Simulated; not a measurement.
All numbers below come from DFT PBE, scalar-relativistic, plane waves, PAW. Settings of the last relaxation (10-atom cell): 420 eV, 12×12×12 k points, Gaussian smearing of 0.02 eV, no spin polarisation.

Formation energies are uncorrected and refer to the elements' standard structures at the same level (O₂ as a molecule).

Task: Propose a candidate for a trigonal semiconductor made of Cd, Mg and O, with a gap near 1.2 eV, a formation energy near −1.96 eV/atom and about 11 Å³ per atom, in a cell of 10 atoms. Its symmetry should be R-3m (No. 166).

Result: Mg3Cd2O5, space group R-3m (No. 166). Mg on a site of symmetry 3m has 6 O at 2.15–2.18 Å; around Mg on a site of symmetry -3m lie 6 O at 2.18 Å; Cd is surrounded by 6 O at 2.33–2.36 Å; O on a site of symmetry 3m is surrounded by 6 Mg at 2.18 Å; 2 more sites not described.

```
Mg Cd O
1.0
     1.56862    0.90565   13.12448
    -1.56862    0.90565   13.12448
     0.00000   -1.81129   13.12448
Mg Cd O
3 2 5
Direct
  0.39493 0.39493 0.39493
  0.00000 0.00000 0.00000
  0.60507 0.60507 0.60507
  0.20402 0.20402 0.20402
  0.79598 0.79598 0.79598
  0.69738 0.69738 0.69738
  0.30262 0.30262 0.30262
  0.90914 0.90914 0.90914
  0.50000 0.50000 0.50000
  0.09086 0.09086 0.09086
```

- Volume per atom: 11.19 Å³
- Density: 5.61 g/cm³
- Energy over the elements: −1.961 eV/atom
- Gap on the 12×12×12 mesh of the 10-atom cell: 1.21 eV

It was reached by relaxing an invented guess, and it needn't be the stable form of this composition. The answer needn't be unique; the calculation gave this one.

Kohn–Sham gaps at this level usually fall short of measured ones. A later test with randomly moved atoms came back to the same energy, though modes that don't fit the test's cell weren't probed.

Wall time of the runs with 10 atoms in the input, where recorded: PBE single point, 8.1 s; PBE cell relaxation (2 runs), 74 s to 2.9 min each. They ran on 4 threads of Intel Xeon at 2.5 GHz (Skylake/Cascade Lake). Launch command: `dft run input.yaml --threads 4 --pin off --max-ram 8192MiB --backend cpu --events-out ev --progress --plain --runs-dir out`. Each time covers all that its run computed. The hosts were shared with other jobs. The program was a development build.
